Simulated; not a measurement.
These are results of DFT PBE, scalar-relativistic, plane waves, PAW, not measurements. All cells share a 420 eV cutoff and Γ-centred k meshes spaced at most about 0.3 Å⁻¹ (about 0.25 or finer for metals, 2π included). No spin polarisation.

Each guess is relaxed in cell and atoms at zero pressure, on a coarse mesh first where it starts far from rest and then on a converged one. The steps can't lower the symmetry of the start, but it can rise. Energies are static (0 K, no zero-point motion).

Two unrelaxed guesses for Zr₄F:

Guess 1.

```yaml
crystal:
  lattice:
    - [-2.73087, 2.73087, 3.16027]
    - [2.73087, -2.73087, 3.16027]
    - [2.73087, 2.73087, -3.16027]
  atoms:
    - { symbol: Zr, position: [0.26171, 0.26171, 0.52342] }
    - { symbol: Zr, position: [0.73829, 0.73829, 0.47658] }
    - { symbol: Zr, position: [0.26171, 0.73829, 0.00000] }
    - { symbol: Zr, position: [0.73829, 0.26171, 0.00000] }
    - { symbol: F, position: [0.50000, 0.50000, 0.00000] }
```

Guess 2.

```yaml
crystal:
  lattice:
    - [4.19779, 0.00000, 0.00000]
    - [0.00000, 4.19779, 0.00000]
    - [0.00000, 0.00000, 4.19779]
  atoms:
    - { symbol: Zr, position: [0.50000, 0.50000, 0.50000] }
    - { symbol: Zr, position: [0.00000, 0.50000, 0.50000] }
    - { symbol: Zr, position: [0.50000, 0.00000, 0.50000] }
    - { symbol: Zr, position: [0.50000, 0.50000, 0.00000] }
    - { symbol: F, position: [0.00000, 0.00000, 0.00000] }
```

Task: Which guess leads to the lower structure, and by how much?

Result: Guess 1 ends lower, by 0.91 eV/atom. Guess 1: I4/mmm at 18.9 Å³/atom → I4/mmm at 22.5 Å³/atom; Guess 2: Pm-3m at 14.8 Å³/atom → Pm-3m at 28.0 Å³/atom. Counting Zr atoms around F (those within 1.25 times the shortest such distance or 1.15 times the sum of covalent radii, 1.27 where that leaves under three; a plus sign parts nearer from farther groups; the shortest distance is added where it exceeds 1.18 times the sum of covalent radii), the end of guess 1 has F 4 and the end of guess 2 has F 12+8 from 3.7 Å. End of guess 1. Conventional cell: a = 6.172 Å, c = 5.915 Å. Zr has 1 F at 2.22 Å and 6 Zr at 2.96–3.14 Å; around F lie 4 Zr at 2.22 Å. End of guess 2. Conventional cell: a = 5.193 Å. Zr on a site of symmetry m-3m is surrounded by 6 Zr at 2.60 Å; Zr on a site of symmetry 4/mmm has 2 Zr at 2.60 Å, 4 F at 3.67 Å and 8 Zr at 3.67 Å; around F lie 12 Zr at 3.67 Å (long against the sum of covalent radii).

Ends held by symmetry can be saddle points. Even the lowest of the cells shown lies +0.08 eV/atom against the elements. A magnetic state wasn't ruled out in cells without spin, among them I4/mmm, Pm-3m. Some candidate types were left out of the draw beforehand, so a known form may be missing.
